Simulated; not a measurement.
Theory: DFT PBE, scalar-relativistic, plane waves, PAW. All cells share a 420 eV cutoff and Γ-centred k meshes spaced at most about 0.3 Å⁻¹ (about 0.25 or finer for metals, 2π included). Collinear spin in cells that started with moments and kept them past the coarse steps, no spin elsewhere.

All energies are static (0 K, no zero-point motion).

Two forms of CrWN2 were relaxed alike.

A. (no spin)

```cif
data_structure
_symmetry_space_group_name_H-M 'P2_1/m'
_symmetry_Int_Tables_number 11
_cell_length_a 4.8820
_cell_length_b 2.7952
_cell_length_c 5.4300
_cell_angle_alpha 90.000
_cell_angle_beta 90.222
_cell_angle_gamma 90.000
_cell_volume 74.10
loop_
_atom_site_label
_atom_site_type_symbol
_atom_site_symmetry_multiplicity
_atom_site_Wyckoff_symbol
_atom_site_fract_x
_atom_site_fract_y
_atom_site_fract_z
_atom_site_occupancy
Cr1 Cr 2 e 0.77770 0.75000 0.49793 1
W1 W 2 e 0.74156 0.75000 0.99858 1
N1 N 2 e 0.08267 0.75000 0.25966 1
N2 N 2 e 0.58495 0.25000 0.27437 1
```

B. (site moments under 0.1 μB)

```cif
data_structure
_symmetry_space_group_name_H-M 'P-3m1'
_symmetry_Int_Tables_number 164
_cell_length_a 2.8017
_cell_length_b 2.8017
_cell_length_c 5.4374
_cell_angle_alpha 90.000
_cell_angle_beta 90.000
_cell_angle_gamma 120.000
_cell_volume 36.96
loop_
_atom_site_label
_atom_site_type_symbol
_atom_site_symmetry_multiplicity
_atom_site_Wyckoff_symbol
_atom_site_fract_x
_atom_site_fract_y
_atom_site_fract_z
_atom_site_occupancy
Cr1 Cr 1 b 0.00000 0.00000 0.50000 1
W1 W 1 a 0.00000 0.00000 0.00000 1
N1 N 2 d 0.33333 0.66667 0.73331 1
```

Question: Which is lower in energy, and by how much?

Answer: A is lower, by 12 meV/atom. The two are nearly one structure: a small distortion parts them. A has space group P2_1/m (No. 11), 9.3 Å³/atom and no gap on its mesh; B has space group P-3m1 (No. 164), 9.2 Å³/atom and no gap. In A, Cr has 6 N at 1.98–2.16 Å, 2 Cr at 2.58 Å and 2 W at 2.72 Å; around W lie 6 N at 2.16–2.19 Å, 2 Cr at 2.72 Å and 6 W at 2.74–2.88 Å; N on its first site is surrounded by 3 Cr at 1.98–2.04 Å and 3 W at 2.16–2.18 Å; 1 more site not described. In B, around Cr lie 6 N at 2.06 Å and 2 W at 2.72 Å; W is surrounded by 6 N at 2.17 Å, 2 Cr at 2.72 Å and 6 W at 2.80 Å; around N lie 3 Cr at 2.06 Å and 3 W at 2.17 Å. Both come from invented guesses.

For metals, differences of a few meV/atom aren't resolved. Spin–orbit coupling, which can matter for W, is left out. Trial moments died out on the coarse mesh in P2_1/m; another magnetic start might hold. Cells relaxed within their symmetry can be saddle points. The P2_1/m cell of CrWN2 came from shaking the P-3m1 one.

Wall-clock times, where recorded: PBE single point (3 runs, 8 atoms), 5.1 to 20 s each; PBE cell relaxation (2 runs, 4 to 8 atoms), 43 s to 3 min each. They ran on 4 threads of Arm Neoverse N1. Launch command: `dft run input.yaml --threads 4 --pin off --max-ram 8192MiB --backend cpu --events-out ev --progress --plain --runs-dir out`. Each time covers all that its run computed. The hosts were shared, so the times are rough. The program was a development build.
